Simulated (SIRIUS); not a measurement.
# Hf2S (P4/mmm) in SIRIUS: equation of state

Aim: energy against volume of Hf2S in PBE, for its equilibrium volume and stiffness.

Everything below comes from runs of SIRIUS 7.10.0. Logs are shortened: lines on timing, memory, paths and dates and some standing lists are left out, and cuts for length are marked. The log counts tension as positive stress, the text compression.

## 1. The structure

It takes space group P4/mmm (No. 123, tetragonal). Conventional cell: a = 3.725 Å, b = 3.725 Å, c = 5.257 Å, α = 90.00°, β = 90.00°, γ = 90.00°. Hf (site symmetry 4/mmm) is surrounded by 2 Hf at 2.63 Å. Hf (site symmetry 4/mmm) is surrounded by 2 Hf at 2.63 Å and 4 S at 2.63 Å. Around S (site symmetry 4/mmm) lie 4 Hf at 2.63 Å.

The cell was built by a generator and needn't be a form met in nature.

## 2. Single point, PBE, 22.85 Å³/atom (volume scaled by 0.94)

Contents of sirius.json:

```json
{
  "control": {
    "processing_unit": "cpu",
    "verbosity": 2,
    "num_bands_to_print": 23,
    "print_forces": true,
    "print_stress": true
  },
  "parameters": {
    "electronic_structure_method": "pseudopotential",
    "xc_functionals": ["XC_GGA_X_PBE", "XC_GGA_C_PBE"],
    "gk_cutoff": 7.7,
    "pw_cutoff": 15.4,
    "ngridk": [7, 7, 5],
    "shiftk": [0, 0, 0],
    "smearing": "fermi_dirac",
    "smearing_width": 0.0018374661,
    "num_bands": 23,
    "num_mag_dims": 0,
    "num_dft_iter": 100,
    "energy_tol": 1e-08,
    "density_tol": 1e-06
  },
  "iterative_solver": {
    "type": "davidson",
    "min_tolerance": 1e-09,
    "tolerance_scale": [0.1, 0.25]
  },
  "mixer": {
    "type": "anderson",
    "beta": 0.7,
    "max_history": 8
  },
  "settings": {
    "tol_ne": 1e-10,
    "pseudo_grid_cutoff": 6.5
  },
  "unit_cell": {
    "lattice_vectors": [
      [6.895362787588, 0.0, 0.0],
      [0.0, 6.895362787588, 0.0],
      [0.0, 0.0, 9.731590919821]
    ],
    "atom_coordinate_units": "lattice",
    "atom_types": ["Hf", "S"],
    "atom_files": {
      "S": "S.json",
      "Hf": "Hf.json"
    },
    "atoms": {
      "Hf": [
        [0.5, 0.5, 0.0],
        [0.5, 0.5, 0.5]
      ],
      "S": [
        [0.0, 0.0, 0.5]
      ]
    }
  }
}
```

Potentials or basis: PseudoDojo 0.4.1 PBE standard (scalar relativistic).

Started as:

```
$ upf_to_json S.upf
$ upf_to_json Hf.upf
$ OMP_NUM_THREADS=1 sirius.scf --input=sirius.json --output=out.json --task=0
```

Log:

```text
[info] SIRIUS version : 7.10.0
[info] number of MPI ranks           : 1
[info] MPI grid                      : 1 1
[info] maximum number of OMP threads : 1
[fft] FFT context for density and potential
[fft] =====================================
[fft]   comm size                             : 1
[fft]   plane wave cutoff                     : 15.4
[fft]   grid size                             : 36 36 50   total : 64800
[fft]   grid limits                           : -17 18   -17 18   -24 25
[fft]   number of G-vectors within the cutoff : 14278
[fft]   local number of G-vectors             : 14278
[fft]   number of G-shells                    : 2125
[fft] FFT context for coarse grid
[fft] =====================================
[fft]   comm size                             : 1
[fft]   plane wave cutoff                     : 15.4
[fft]   grid size                             : 36 36 50   total : 64800
[fft]   grid limits                           : -17 18   -17 18   -24 25
[fft]   number of G-vectors within the cutoff : 14278
[fft]   local number of G-vectors             : 14278
[fft]   number of G-shells                    : 2125
[unit cell] lattice vectors
[unit cell]   a1 :       6.8953627876      0.0000000000      0.0000000000
[unit cell]   a2 :       0.0000000000      6.8953627876      0.0000000000
[unit cell]   a3 :       0.0000000000      0.0000000000      9.7315909198
[unit cell] reciprocal lattice vectors
[unit cell]   b1 :       0.9112189599      0.0000000000      0.0000000000
[unit cell]   b2 :       0.0000000000      0.9112189599      0.0000000000
[unit cell]   b3 :       0.0000000000      0.0000000000      0.6456483178
[unit cell] unit cell volume :       462.69849409 [a.u.^3]
[unit cell] 1/sqrt(omega)    :         0.04648908
[unit cell] MT volume        :         0.00000000 ( 0.00%)
[unit cell] IT volume        :       462.69849409 (100.00%)
[unit cell] number of atom types : 2
[unit cell] type id : 0 symbol : Hf mt_radius :  16.550000 num_atoms : 2
[unit cell] type id : 1 symbol :  S mt_radius :  11.450000 num_atoms : 1
[unit cell] total number of atoms : 3
[unit cell] number of symmetry classes : 3
[unit cell] number of PAW atoms : 0
[unit cell] atom id  type id  class id             position                      vector_field
[unit cell] ------------------------------------------------------------------------------------------
[unit cell]      0        0        0      0.50000   0.50000   0.00000      0.00000   0.00000   0.00000
[unit cell]      1        0        1      0.50000   0.50000   0.50000      0.00000   0.00000   0.00000
[unit cell]      2        1        2      0.00000   0.00000   0.50000      0.00000   0.00000   0.00000
[unit cell] atom id         position (Cartesian, a.u.)
[unit cell] ---------------------------------------------
[unit cell]      0       3.447681    3.447681    0.000000
[unit cell]      1       3.447681    3.447681    4.865795
[unit cell]      2       0.000000    0.000000    4.865795
[unit cell] class id : 0 atom id : 0
[... 296 lines left out ...]
[diagonalize] ik:    1   -1.870007   -1.850776   -0.752821   -0.718523   -0.717688   -0.702353   -0.701332   -0.663263   -0.106675    0.253984    0.263761    0.290415    0.291121    0.367764    0.375206    0.403835    0.408018    0.456291    0.494167    0.544951    0.559564    0.615568    0.658005
[diagonalize] ik:    2   -1.869965   -1.850727   -0.752605   -0.720252   -0.717539   -0.704372   -0.701094   -0.663182   -0.090574    0.201133    0.251192    0.260594    0.305010    0.381841    0.409825    0.414674    0.426109    0.481529    0.516669    0.572596    0.578164    0.625134    0.635035
[diagonalize] ik:    3   -1.869931   -1.850688   -0.752431   -0.721640   -0.717419   -0.705953   -0.700902   -0.663116   -0.075381    0.164194    0.242060    0.242810    0.317961    0.401216    0.415002    0.444687    0.447939    0.505039    0.521330    0.535559    0.590011    0.626245    0.644645
[diagonalize] ik:    4   -1.869988   -1.850754   -0.752726   -0.718482   -0.718415   -0.702318   -0.702140   -0.663227   -0.101407    0.237377    0.261399    0.275457    0.295604    0.373034    0.385852    0.401417    0.429203    0.466799    0.490770    0.528549    0.604663    0.608868    0.652033
[diagonalize] ...
[diagonalize] ik:   25   -1.869046   -1.851672   -0.725977   -0.718018   -0.716392   -0.706558   -0.704020   -0.695457   -0.087796    0.207835    0.238314    0.257650    0.377109    0.420659    0.443118    0.450726    0.466418    0.481123    0.495186    0.509893    0.519511    0.542516    0.553337
[diagonalize] ik:   26   -1.869013   -1.851632   -0.725837   -0.719213   -0.716290   -0.708293   -0.703769   -0.695338   -0.077024    0.182315    0.243371    0.248951    0.362865    0.429127    0.437153    0.460266    0.474096    0.495468    0.521860    0.524325    0.531781    0.555078    0.614274
[diagonalize] ik:   27   -1.869005   -1.851623   -0.725809   -0.717899   -0.717848   -0.706282   -0.705957   -0.695311   -0.084137    0.205572    0.250486    0.250984    0.392879    0.407358    0.435911    0.454872    0.475152    0.482658    0.516825    0.519737    0.522342    0.523206    0.542952
[diagonalize] ik:   28   -1.868973   -1.851583   -0.725673   -0.719054   -0.717757   -0.707777   -0.705769   -0.695195   -0.081490    0.207111    0.242935    0.262801    0.377067    0.412747    0.430377    0.464785    0.469783    0.477998    0.517061    0.537351    0.545058    0.562085    0.572548
[diagonalize] ik:   29   -1.868941   -1.851544   -0.725540   -0.718932   -0.718922   -0.707389   -0.707326   -0.695082   -0.085115    0.231918    0.242503    0.278302    0.379399    0.385141    0.430547    0.464427    0.470848    0.478981    0.521577    0.544573    0.558075    0.568861    0.575496
[find] Charges and magnetic moments
[find] --------------------------------------------------------------------------------
[find] total charge          : 30.000000
[find] Energy
[find] --------------------------------------------------------------------------------
[find] valence_eval_sum               :     -12.41690358
[find] <rho|V^{XC}>                   :     -21.32581724
[find] <rho|E^{XC}>                   :     -31.71587871
[find] <mag|B^{XC}>                   :       0.00000000
[find] <rho|V^{H}>                    :      41.74219767
[find] one-electron contribution      :     -32.83328401 (Ha),     -65.66656801 (Ry)
[find] hartree contribution           :      20.87109883
[find] xc contribution                :     -31.71587871
[find] ewald contribution             :     -80.13159073
[find] PAW contribution               :       0.00000000
[find] smearing (-TS)                 :      -0.00133400
[find] SCF correction                 :       0.00000532
[find] Total energy                   :    -123.80964929 (Ha),    -247.61929858 (Ry)
[find] Free energy (E-TS)             :    -123.81098330 (Ha),    -247.62196659 (Ry)
[find] band gap (eV)                  :       0.00000000
[find] Efermi                         :       0.42818287
[find] iteration : 10, RMS : 2.696592996605e-07, energy difference : 1.720252384985e-09
[find] Hartree energy of density residual : 7.400708371247e-11
[find] bands are converged : true
[find] iterative solver converged : true
[find] converged after 11 SCF iterations!
[find] Charges and magnetic moments
[find] --------------------------------------------------------------------------------
[find] total charge          : 30.000000
[find] Energy
[find] --------------------------------------------------------------------------------
[find] valence_eval_sum               :     -12.41690358
[find] <rho|V^{XC}>                   :     -21.32581724
[find] <rho|E^{XC}>                   :     -31.71587871
[find] <mag|B^{XC}>                   :       0.00000000
[find] <rho|V^{H}>                    :      41.74219767
[find] one-electron contribution      :     -32.83328401 (Ha),     -65.66656801 (Ry)
[find] hartree contribution           :      20.87109883
[find] xc contribution                :     -31.71587871
[find] ewald contribution             :     -80.13159073
[find] PAW contribution               :       0.00000000
[find] smearing (-TS)                 :      -0.00133400
[find] SCF correction                 :       0.00000532
[find] Total energy                   :    -123.80964929 (Ha),    -247.61929858 (Ry)
[find] Free energy (E-TS)             :    -123.81098330 (Ha),    -247.62196659 (Ry)
[find] band gap (eV)                  :       0.00000000
[find] Efermi                         :       0.42818287
[ground_state] === stress tensor components [kbar] ===
[ground_state] === stress_kin ===
[ground_state] -13798.929424    0.000000    0.000000
[ground_state]     0.000000-13798.929424   -0.000000
[ground_state]     0.000000   -0.000000-14462.245293
[ground_state] === stress_har ===
[ground_state] -3358.084399    0.000000    0.000000
[ground_state]     0.000000-3358.084399    0.000000
[ground_state]     0.000000    0.000000-6554.867416
[ground_state] === stress_ewald ===
[ground_state] 19064.154437    0.000000    0.000000
[ground_state]     0.00000019064.154437   -0.000000
[ground_state]     0.000000   -0.00000012823.931398
[ground_state] === stress_vloc ===
[ground_state]  1126.768827    0.000000    0.000000
[ground_state]     0.000000 1126.768827    0.000000
[ground_state]     0.000000    0.00000010890.214310
[ground_state] === stress_xc ===
[ground_state] -6397.521589    0.000000    0.000000
[ground_state]     0.000000-6397.521589    0.000000
[ground_state]     0.000000    0.000000-6420.052271
[ground_state] === stress_core ===
[ground_state] 10823.056814    0.000000    0.000000
[ground_state]     0.00000010823.056814    0.000000
[ground_state]     0.000000    0.00000010834.537133
[ground_state] === stress_nonloc ===
[ground_state] -7385.656479    0.000000   -0.000000
[ground_state]     0.000000-7385.656479    0.000000
[ground_state]    -0.000000    0.000000-7316.955658
[ground_state] === stress_us_nl ===
[ground_state] -7385.656479    0.000000   -0.000000
[ground_state]     0.000000-7385.656479    0.000000
[ground_state]    -0.000000    0.000000-7316.955658
[ground_state] === stress_total ===
[ground_state]    73.788187    0.000000    0.000000
[ground_state]     0.000000   73.788187   -0.000000
[ground_state]     0.000000   -0.000000 -205.437797
[ground_state] ==== total Forces in Ha/bohr =====
[ground_state] atom:    0, force:       0.0000000      0.0000000      0.0000000
[ground_state] atom:    1, force:       0.0000000      0.0000000      0.0000000
[ground_state] atom:    2, force:       0.0000000      0.0000000      0.0000000
[ground_state] ==== ultrasoft contribution from Qij =====
[ground_state] atom:    0, force:       0.0000000      0.0000000      0.0000000
[ground_state] atom:    1, force:       0.0000000      0.0000000      0.0000000
[ground_state] atom:    2, force:       0.0000000      0.0000000      0.0000000
[ground_state] ==== non-local contribution from Beta-projector =====
[ground_state] atom:    0, force:       0.0000000      0.0000000      0.0000000
[ground_state] atom:    1, force:       0.0000000      0.0000000      0.0000000
[ground_state] atom:    2, force:       0.0000000      0.0000000      0.0000000
[ground_state] ==== contribution from local potential =====
[ground_state] atom:    0, force:       0.0000000      0.0000000      0.0000000
[ground_state] atom:    1, force:       0.0000000      0.0000000      0.0000000
[ground_state] atom:    2, force:       0.0000000      0.0000000      0.0000000
[ground_state] ==== contribution from core density =====
[ground_state] atom:    0, force:       0.0000000      0.0000000      0.0000000
[ground_state] atom:    1, force:       0.0000000      0.0000000      0.0000000
[ground_state] atom:    2, force:       0.0000000      0.0000000      0.0000000
[ground_state] ==== Ewald forces from ions =====
[ground_state] atom:    0, force:       0.0000000      0.0000000      0.0000000
[ground_state] atom:    1, force:       0.0000000      0.0000000      0.0000000
[ground_state] atom:    2, force:       0.0000000      0.0000000      0.0000000
[~DFT_ground_state] local op. applied: 20545
[~DFT_ground_state] evp. work count: 3781.36
[~DFT_ground_state] number of iterative solver steps: 1607
```

Wall time 67 s (1 thread of Arm Neoverse V1, shared host); peak memory 0.5 GiB.

Results:

```yaml
Free_energy: -3369.0685 eV
Pressure: 1.9 GPa
Band_gap_on_the_k_mesh: none (metal or under the smearing width)
```

## 3. Single point, PBE, 23.34 Å³/atom (volume scaled by 0.96)

Edit sirius.json of step 2 so:

```diff
@@ -39,5 +39,5 @@
     "lattice_vectors": [
-      [6.895362787588, 0.0, 0.0],
-      [0.0, 6.895362787588, 0.0],
-      [0.0, 0.0, 9.731590919821]
+      [6.943923280501, 0.0, 0.0],
+      [0.0, 6.943923280501, 0.0],
+      [0.0, 0.0, 9.800125508146]
     ],
```

Potentials or basis: PseudoDojo 0.4.1 PBE standard (scalar relativistic).

Started as:

```
$ upf_to_json S.upf
$ upf_to_json Hf.upf
$ OMP_NUM_THREADS=1 sirius.scf --input=sirius.json --output=out.json --task=0
```

It took 81 s on 1 thread of Arm Neoverse V1, shared host; peak memory 0.52 GiB.

Results (log left out):

```
Free energy            : -3369.0797 eV
Pressure               : 0.5 GPa
Band gap on the k mesh : none (metal or under the smearing width)
```

## 4. Single point, PBE, 23.83 Å³/atom (volume scaled by 0.98)

Edit sirius.json of step 3 so:

```diff
@@ -39,5 +39,5 @@
     "lattice_vectors": [
-      [6.943923280501, 0.0, 0.0],
-      [0.0, 6.943923280501, 0.0],
-      [0.0, 0.0, 9.800125508146]
+      [6.991813919927, 0.0, 0.0],
+      [0.0, 6.991813919927, 0.0],
+      [0.0, 0.0, 9.867714716568]
     ],
```

Started as:

```
$ upf_to_json S.upf
$ upf_to_json Hf.upf
$ OMP_NUM_THREADS=1 sirius.scf --input=sirius.json --output=out.json --task=0
```

Wall time 87 s (1 thread of Arm Neoverse V1, shared host); peak memory 0.52 GiB.

Results (log left out):

| Quantity | Value |
| --- | --- |
| Free energy | -3369.0789 eV |
| Pressure | -0.7 GPa |
| Band gap on the k mesh | none (metal or under the smearing width) |

## 5. Single point, PBE, 24.80 Å³/atom (volume scaled by 1.02)

Edit sirius.json of step 4 so:

```diff
@@ -39,5 +39,5 @@
     "lattice_vectors": [
-      [6.991813919927, 0.0, 0.0],
-      [0.0, 6.991813919927, 0.0],
-      [0.0, 0.0, 9.867714716568]
+      [7.085674971342, 0.0, 0.0],
+      [0.0, 7.085674971342, 0.0],
+      [0.0, 0.0, 10.000183069996]
     ],
```

Started as:

```
$ upf_to_json S.upf
$ upf_to_json Hf.upf
$ OMP_NUM_THREADS=1 sirius.scf --input=sirius.json --output=out.json --task=0
```

Wall time 86 s (1 thread of Arm Neoverse V1, shared host); peak memory 0.54 GiB.

The run converged. Its results:

- Free energy: -3369.0444 eV
- Pressure: -3.0 GPa
- Band gap on the k mesh: none (metal or under the smearing width)

[end of part 1 of 2]
